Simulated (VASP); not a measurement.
Wanted: the native input for a VASP 6.6.1 run.

| Property | Result |
| --- | --- |
| Task | single point |
| Functional | LDA |
| Potentials or basis | VASP PAW LDA potentials, release 64 (Nb_sv, P) |
| Cutoff | 520 eV |
| k mesh | 4 × 4 × 1 |
| Occupations | fermi-dirac, width 0.1 eV |
| Spin | no spin polarisation |
| Dipole correction | no |
| Further INCAR settings | ALGO = Fast; EDIFF = 1e-07; NBANDS = 26 |

The structure of NbP lies in POSCAR:

```
NbP
1.0
   -3.3216540000      0.0000000000      0.0000000000
    0.1017340000      3.3302430000      0.0000000000
    0.0000000000      0.0000000000    -16.3725180000
Nb P
2 2
Direct
    0.8513188813      0.8685765573      0.9116672829
    0.3322653169      0.8477639620      0.7455153202
    0.3444259961      0.3722746358      0.9140242203
    0.8645435496      0.3349572389      0.7419056128
```

The cell was built by a generator and needn't be a form met in nature.

The input as run:

INCAR

```
ALGO = Fast
EDIFF = 1E-7
ENCUT = 520
GGA = CA
ISIF = 2
ISMEAR = -1
LASPH = T
LCHARG = F
LREAL = F
LWAVE = F
NBANDS = 26
NELM = 60
PREC = Accurate
SIGMA = 0.1
```

KPOINTS

```
k-points
0
Gamma
  4 4 1
```

Potentials or basis: VASP PAW LDA potentials, release 64 (Nb_sv, P).

Command:

```sh
$ cat potpaw_LDA.64/Nb_sv/POTCAR potpaw_LDA.64/P/POTCAR > POTCAR
$ mpirun -np 1 vasp_std > vasp.out
```

It gave:

```
Largest force          : 1.664 eV/Å
Band gap on the k mesh : none (metal or under the smearing width)
```

Caveat: the k mesh is coarse (spacing up to 0.47 Å⁻¹), so the values aren't converged.

Wall time 4 min on 1 thread of Intel(R) Xeon(R) Platinum 8559C (Emerald Rapids), with other jobs on the host, peak memory 0.23 GiB.
